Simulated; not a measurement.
**Eigenvalues along a path: ZnS (rocksalt type)**

```xyz
2
Lattice="0.0000 2.0737 2.0737 2.0737 0.0000 2.0737 2.0737 2.0737 0.0000" Properties=species:S:1:pos:R:3 pbc="T T T"
Zn    0.0000    0.0000    0.0000
S     2.0737    2.0737    2.0737
```

The cell comes from a relaxation on PAW files under the same functional, begun from a prototype that needn't be the stable phase.

Level of theory: DFT with r²SCAN, scalar-relativistic, in the program; a Γ-centred 16×16×16 k mesh, Fermi–Dirac smearing of 0.08 eV, no spin polarisation. LAPW: all electrons, basis error target 1 meV/atom.

This run: volume at 0.55 of the series' base cell.

Path points, in fractions of the reciprocal vectors: Γ (0.000, 0.000, 0.000), X (0.500, 0.000, 0.500), U (0.625, 0.250, 0.625), K (0.375, 0.375, 0.750), L (0.500, 0.500, 0.500), W (0.500, 0.250, 0.750). The distance column jumps between branches of the path. Levels in eV from the Fermi level; bands 9 to 19, counted from the lowest band of the run. The gap is zero, the pressure 214.2 GPa.

```
# k(1/Å) point b9 b10 b11 b12 b13 b14 b15 b16 b17 b18 b19
0.000 Γ -22.12 -10.23 -10.23 -10.20 -10.20 -10.20 -2.06 -2.06 -2.06 8.24 8.24
0.189 - -21.99 -10.35 -10.23 -10.22 -10.19 -10.19 -2.23 -2.23 -2.17 7.66 8.42
0.379 - -21.61 -10.68 -10.31 -10.18 -10.16 -10.16 -2.69 -2.69 -2.42 6.59 8.45
0.568 - -21.00 -11.15 -10.44 -10.12 -10.09 -10.09 -3.37 -3.37 -2.79 5.53 5.56
0.757 - -20.21 -11.64 -10.58 -10.05 -9.97 -9.97 -4.17 -4.17 -3.32 2.98 4.71
0.947 - -19.30 -12.04 -10.73 -9.98 -9.79 -9.79 -4.99 -4.99 -4.23 1.13 4.06
1.136 - -18.41 -12.21 -10.85 -9.92 -9.56 -9.56 -5.72 -5.72 -5.57 0.13 3.61
1.326 - -17.75 -12.12 -10.94 -9.88 -9.35 -9.35 -6.90 -6.26 -6.26 -0.28 3.34
1.515 X -17.51 -12.00 -10.97 -9.86 -9.25 -9.25 -7.49 -6.47 -6.47 -0.39 3.26
1.582 - -17.50 -12.00 -10.97 -9.89 -9.25 -9.24 -7.50 -6.56 -6.43 -0.30 3.31
1.649 - -17.47 -11.99 -10.99 -9.95 -9.25 -9.20 -7.52 -6.79 -6.30 -0.06 3.46
1.716 - -17.43 -11.97 -11.04 -10.06 -9.26 -9.14 -7.59 -7.09 -6.11 0.28 3.73
1.783 - -17.38 -11.94 -11.11 -10.18 -9.27 -9.06 -7.78 -7.30 -5.85 0.63 4.13
1.850 - -17.31 -11.91 -11.22 -10.31 -9.29 -8.95 -8.11 -7.38 -5.54 0.95 4.68
1.917 - -17.24 -11.87 -11.38 -10.45 -9.31 -8.82 -8.44 -7.40 -5.20 1.24 5.35
1.984 - -17.18 -11.83 -11.60 -10.59 -9.33 -8.70 -8.66 -7.41 -4.82 1.49 6.11
2.051 U -17.12 -11.86 -11.77 -10.71 -9.35 -8.89 -8.48 -7.41 -4.41 1.71 6.93
2.978 K -17.12 -11.86 -11.77 -10.71 -9.35 -8.89 -8.48 -7.41 -4.41 1.71 6.93
3.179 - -17.20 -12.58 -11.59 -11.02 -9.45 -9.15 -7.80 -7.33 -3.08 2.38 9.40
3.380 - -17.83 -12.67 -11.36 -11.19 -9.57 -9.24 -7.11 -6.93 -1.69 3.19 7.77
3.581 - -18.86 -12.18 -11.20 -11.11 -9.71 -9.38 -6.68 -5.90 -0.51 4.24 6.51
3.782 - -19.93 -11.49 -11.08 -10.84 -9.85 -9.58 -5.98 -4.79 -0.05 5.52 6.37
3.983 - -20.85 -10.90 -10.84 -10.60 -9.99 -9.81 -4.96 -3.71 -0.48 6.83 6.88
4.183 - -21.55 -10.56 -10.50 -10.39 -10.10 -10.02 -3.72 -2.82 -1.23 7.04 7.93
4.384 - -21.97 -10.33 -10.29 -10.25 -10.18 -10.16 -2.57 -2.25 -1.83 7.73 8.31
4.585 Γ -22.12 -10.23 -10.23 -10.20 -10.20 -10.20 -2.06 -2.06 -2.06 8.24 8.24
4.749 - -22.02 -10.28 -10.28 -10.24 -10.18 -10.18 -2.50 -2.00 -2.00 7.84 8.32
4.913 - -21.73 -10.42 -10.42 -10.36 -10.10 -10.10 -3.61 -1.83 -1.83 6.97 8.42
5.077 - -21.26 -10.63 -10.63 -10.60 -9.98 -9.98 -5.00 -1.56 -1.56 6.03 8.03
5.241 - -20.62 -11.04 -10.86 -10.86 -9.84 -9.84 -6.34 -1.24 -1.24 5.18 7.04
5.405 - -19.83 -11.76 -11.08 -11.08 -9.69 -9.69 -7.37 -0.88 -0.88 4.46 5.93
5.569 - -18.93 -12.75 -11.25 -11.25 -9.56 -9.56 -8.00 -0.52 -0.52 3.91 4.98
5.733 - -18.08 -13.75 -11.36 -11.36 -9.48 -9.48 -8.30 -0.23 -0.23 3.58 4.31
5.897 L -17.65 -14.24 -11.40 -11.40 -9.44 -9.44 -8.39 -0.12 -0.12 3.46 4.06
6.031 - -17.63 -14.17 -11.40 -11.38 -9.44 -9.44 -8.40 -0.71 -0.41 3.75 4.12
6.165 - -17.56 -13.98 -11.41 -11.33 -9.44 -9.43 -8.41 -1.89 -1.19 4.09 4.28
6.299 - -17.46 -13.68 -11.42 -11.25 -9.44 -9.39 -8.44 -3.16 -2.26 4.50 4.52
6.433 - -17.33 -13.27 -11.44 -11.16 -9.43 -9.29 -8.46 -4.36 -3.44 4.77 5.09
6.567 - -17.20 -12.79 -11.48 -11.08 -9.41 -9.12 -8.46 -5.45 -4.63 5.10 5.78
6.701 - -17.08 -12.28 -11.51 -11.06 -9.35 -8.85 -8.40 -6.40 -5.72 5.47 6.58
6.834 - -17.00 -11.82 -11.54 -11.14 -9.28 -8.46 -8.24 -7.21 -6.62 5.81 7.46
6.968 W -16.97 -11.55 -11.55 -11.26 -9.25 -8.08 -8.08 -7.74 -7.05 5.97 8.37
7.063 - -17.00 -11.65 -11.45 -11.21 -9.25 -8.33 -7.82 -7.73 -7.04 5.36 7.30
7.158 - -17.06 -11.74 -11.34 -11.05 -9.25 -8.55 -7.71 -7.55 -7.02 4.26 6.33
7.252 - -17.16 -11.82 -11.24 -10.81 -9.25 -8.76 -7.68 -7.28 -6.97 3.11 5.46
7.347 - -17.26 -11.88 -11.15 -10.53 -9.25 -8.93 -7.63 -7.03 -6.89 2.03 4.71
7.442 - -17.36 -11.93 -11.07 -10.27 -9.25 -9.07 -7.58 -6.80 -6.78 1.08 4.10
7.537 - -17.44 -11.97 -11.02 -10.05 -9.25 -9.17 -7.53 -6.64 -6.63 0.31 3.64
7.631 - -17.49 -11.99 -10.98 -9.91 -9.25 -9.23 -7.50 -6.52 -6.51 -0.21 3.35
7.726 X -17.51 -12.00 -10.97 -9.86 -9.25 -9.25 -7.49 -6.47 -6.47 -0.39 3.26
```

The run behind this (2 atoms in its input) took 40 s (wall time) on one thread of Arm Neoverse V1, with a peak memory of 0.58 GiB. The command was `dft run input.yaml --threads 1 --pin off --max-ram 2048MiB --backend cpu --events-out ev --progress --plain --runs-dir out`. The host was shared, and the program was a development build.
